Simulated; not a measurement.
The calculation used an electronic-structure code, DFT PBE, scalar-relativistic, plane waves, PAW. Settings: cutoff 420 eV, Γ-centred meshes spaced at most about 0.3 Å⁻¹, and about 0.25 Å⁻¹ or finer for metals (2π included), Gaussian smearing. No spin polarisation.

All energies are static (0 K, no zero-point motion).

Two forms of BeZn3Te4 were relaxed alike.

A.

```xyz
8
Lattice="6.0483 0.0000 0.0000 0.0000 6.0483 0.0000 0.0000 0.0000 6.0483" Properties=species:S:1:pos:R:3 pbc="T T T"
Be    3.0241    3.0241    3.0241
Zn    0.0000    0.0000    3.0241
Zn    0.0000    3.0241    0.0000
Zn    3.0241    0.0000    0.0000
Te    1.5865    1.5865    1.5865
Te    1.5865    4.4618    4.4618
Te    4.4618    1.5865    4.4618
Te    4.4618    4.4618    1.5865
```

B.

```xyz
8
Lattice="5.6831 0.0000 0.0000 0.0000 5.6831 0.0000 0.0000 0.0000 5.6831" Properties=species:S:1:pos:R:3 pbc="T T T"
Be    0.0000    0.0000    0.0000
Zn    2.8415    0.0000    2.8415
Zn    0.0000    2.8415    2.8415
Zn    2.8415    2.8415    0.0000
Te    2.8415    2.8415    2.8415
Te    0.0000    2.8415    0.0000
Te    2.8415    0.0000    0.0000
Te    0.0000    0.0000    2.8415
```

**Question.** Which form is favoured at zero pressure, and by what margin per atom?

**Answer.** A is lower, by 0.37 eV/atom. A has Be and Zn ordered on zinc blende sites, space group P-43m (No. 215), 27.7 Å³/atom and a gap of 1.62 eV on its mesh; B has Be and Zn ordered on rock salt sites, space group Pm-3m (No. 221), 22.9 Å³/atom and no gap. Counting Te atoms around Be and Zn (those within 1.25 times the shortest such distance or 1.15 times the sum of covalent radii, 1.27 where that leaves under three; the shortest distance is added where it exceeds 1.18 times the sum of covalent radii), A has Be 4, Zn 4 and B has Be 6 from 2.8 Å, Zn 6. The lower one is the more open, so pressure narrows the difference. Both come from invented guesses. Shaken at random and relaxed again, A came back. The lowest form computed isn't among them: it has Be and Zn ordered on zinc blende sites, space group I-42m (No. 121), 27.6 Å³/atom and lies 6 meV/atom below the best shown.

These runs have no spin–orbit coupling, which can matter for Te. Kohn–Sham gaps at this level usually fall short of measured ones. The missing spin–orbit coupling can work the other way here. Cells without such a test can be saddle points. Some types were kept out of the candidates beforehand, so the set may lack a known form.
